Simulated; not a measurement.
**K2CO3 — K-41 nuclear quadrupole resonance**

Cell: a Materials Project structure (computed, not necessarily an observed phase), its atoms then relaxed with PBE in this cell.

Space group C2/c (No. 15); a = 5.5959, b = 10.0292, c = 6.7060 Å, β = 101.02°.

```
site  Wyckoff  site symmetry       x       y       z
  K1       4e              2  0.5000  0.1659  0.7500
  K3       4a             -1  0.0000  0.0000  0.5000
   C       4e              2  0.5000  0.1683  0.2500
  O7       8f              1  0.6724  0.8961  0.6864
  O8       4e              2  0.5000  0.7022  0.7500
```

One atom of each set is listed; the run and its k-mesh use a cell of 12 atoms with edges of 5.74, 5.74, 6.71 Å.

Level of theory: DFT, r2SCAN, plane waves and PAW, scalar-relativistic, 500 eV cutoff, Γ-centred 5×5×4 k-points, Fermi–Dirac smearing 0.02 eV.

K-41: I = 3/2, Q = 73.40 mb (year-2017 value). Static lattice, zero field.

(1) At which frequencies do the K-41 NQR lines lie?

(2) And for ³⁹K (I = 3/2, Q = 60.30 mb) on K1?

Answers

(1) For I = 3/2 there is one line, ν = (|C_Q|/2)(1 + η²/3)^½.

```csv
site,atoms,V_zz (10²¹ V/m²),C_Q (MHz),η,line frequencies (MHz)
K1,2,2.03,3.59,0.40,1.84
K3,2,0.85,1.51,0.61,0.802
```

(2) C_Q scales with Q to 2.95 MHz, with lines at 1.52 MHz.

The largest force is 0.5 eV/Å, so the atoms aren't at the calculated equilibrium and relaxing them would move these values.

The run behind this (12 atoms in its input) took 1.7 min of wall time on one thread of Arm Neoverse N1. Command: `dft run input.yaml --threads 1 --pin off --max-ram 3072MiB --backend cpu --events-out ev --progress --plain --runs-dir out`. The host was shared with other jobs. The program was a development build.
